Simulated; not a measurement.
**What DFT gives for Cs2SeBr6**

```xyz
9
Lattice="0.0000 5.3915 5.3915 5.3915 0.0000 5.3915 5.3915 5.3915 0.0000" Properties=species:S:1:pos:R:3 pbc="T T T"
Br    2.6807    5.3915    5.3915
Br    5.3915    2.6807    5.3915
Br    8.1024    5.3915    5.3915
Br    5.3915    8.1024    5.3915
Br    5.3915    5.3915    2.6807
Br    5.3915    5.3915    8.1024
Se    0.0000    0.0000    0.0000
Cs    2.6958    2.6958    2.6958
Cs    8.0873    8.0873    8.0873
```

The numbers come from plane-wave PAW DFT: PBE, no spin polarisation, 420 eV, 4×4×4 Γ-centred k points, fermi-dirac occupations (width 0.1 eV). Nothing was relaxed.

- Contacts: Br–Se at 2.68 Å: least valence density 0.38 e/Å³ and ELF 0.52 there. Cs–Br at 3.81 Å: least valence density 0.05 e/Å³ and ELF 0.04 there, a closed-shell (ionic or weak) contact. Both are smooth PAW fields, read partly inside the augmentation spheres.
- Forces: The largest is on Br1 (and as large on other atoms): 0.53 eV/Å, components (-0.53, 0.00, 0.00). It makes 0° with the line to a nearest neighbour, Se7 at 2.68 Å, pointing towards it.
- Electronic structure: The gap is 1.33 eV, indirect (the least direct gap found is 1.64 eV).
- Charges: Bader charges in e: Cs +0.84, Se +0.76, Br -0.41. In the mean Cs gives up most and Br takes most.

Origin: a known structure type with other elements, at an estimated volume, so it need not be a known compound.

The run behind this (9 atoms in its input) took 71 s of wall time on one thread (processor not recorded). The program was a development build.
